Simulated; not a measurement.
BiBr3: from a trial structure to a relaxed crystal

Computed with an electronic-structure code, DFT PBE, scalar-relativistic, plane waves, PAW.

The start is a random cell of BiBr3 with space group P31m (No. 157), drawn with lower limits on the distances.

The final relaxation ran on this input, with the default PAW datasets:

```yaml
crystal:
  lattice:
    - [7.583496781, 0.0, 0.0]
    - [-3.7917483905, 6.5675008618, 0.0]
    - [0.0, 0.0, 3.8779505981]
  atoms:
    - { symbol: Bi, position: [0.0, 0.0, 0.7152676711] }
    - { symbol: Br, position: [0.2888728981, 0.0, 0.2445405907] }
    - { symbol: Br, position: [0.0, 0.2888728981, 0.2445405907] }
    - { symbol: Br, position: [0.7111271019, 0.7111271019, 0.2445405907] }
basis:
  ecutwfc: 420
kpoints:
  mp_grid: { grid: [6, 6, 6] }
hamiltonian:
  xc: pbe
scf:
  occupations: { method: gaussian, width: 0.02 }
output:
  forces: true
  stress: true
  eigenvalues: true
relax:
  adjacent_minimum: "off"
  f_tol: 0.01
  max_steps: 80
  cell: { stress_tol: 0.05 }
```

Launched as:

```bash
dft run input.yaml --threads 1 --pin off --max-ram 2560MiB --backend cpu --events-out ev --progress --plain --runs-dir out
```

The run took 23 s on 1 thread of Arm Neoverse V2 (shared host), peak memory 0.44 GiB.

The program printed at the end:

```
SCF converged after 5 iterations
Free energy (F): -20748.904706 eV
Harris-Foulkes:  -20748.904706 eV  (|F-HF|=1.82e-11)
Internal energy: -20748.904706 eV  (E = F + TS)
E sigma→0 (E₀):  -20748.904706 eV
Fermi energy:    1.583230 eV
--- Per-component energies (eV) ---
  E_band       = -343.090537
  E_kinetic    = 697.358631
  E_local      = -3661.451912  (includes V_loc(G=0)·N_el)
  E_nonlocal   = 773.461401
  E_hartree    = 1310.400969
  E_xc         = -943.079876
  E_vxc        = -452.312099  (∫ρ·V_xc dr)
  E_paw        = -17402.798569  (= ΣΔE_a)
  E_vpaw       = -320.948153  (= ΣTr[D̂ρ^β])
  E_aug_tail   = -0.000427  (compensation charges beyond the density's cutoff)
  E_ewald      = -1522.794923
  E_smearing   =  0.000000  (= −TS)
  E_closure    = 0.000000  (closes the sum)
  Σ components = -20748.904706   (vs F -20748.904706, Δ=0.00e0)
--- Forces (eV/Å), atoms counted from 1 ---
  atom   1  Bi     0.00000000     0.00000000    -0.00285065
  atom   2  Br     0.00203590     0.00000000     0.00095047
  atom   3  Br    -0.00101795     0.00176314     0.00095047
  atom   4  Br    -0.00101795    -0.00176314     0.00095047
  max |Σ_I F_I| component: 7.63e-7 eV/Å
--- Stress (GPa, compression-positive) ---
        0.003076       0.000000       0.000000
        0.000000       0.003076       0.000000
        0.000000       0.000000      -0.005959
  P = ⅓ Tr σ = 0.0001 GPa (0.001 kbar)
--- Relaxed structure (1 steps of the walk, 1 accepted, 1 SCFs on fresh bases) ---
  F+E_penalty+E_count = -20748.90470563 eV   max|allowed force component| = 2.851e-3 eV/Å   (the final SCF, on the basis selected at the relaxed cell)
  cell:  # Å, volume = 193.1399 Å³
    - [7.583497, 0.0, 0.0]
    - [-3.791748, 6.567501, 0.0]
    - [0.0, 0.0, 3.877951]
  atoms:
    - { symbol: Bi, position: [0.0, 0.0, 0.715268] }
    - { symbol: Br, position: [0.288873, 0.0, 0.244541] }
    - { symbol: Br, position: [0.0, 0.288873, 0.244541] }
    - { symbol: Br, position: [0.711127, 0.711127, 0.244541] }
```

Total energies depend on the potentials used, so only differences within one code and one set of settings carry meaning.

The result has space group P31m (No. 157). Bi is coordinated by 6 Br at 2.85–3.00 Å; Br is coordinated by 2 Bi at 2.85–3.00 Å.

Against the elements it lies at -0.703 eV/atom. Formation energies are uncorrected and refer to the elements' standard structures at the same level.

Weakly bound directions are ill-defined at this level, which has no dispersion term. Spin–orbit coupling is left out.

A structure relaxed within its symmetry needn't be a true minimum.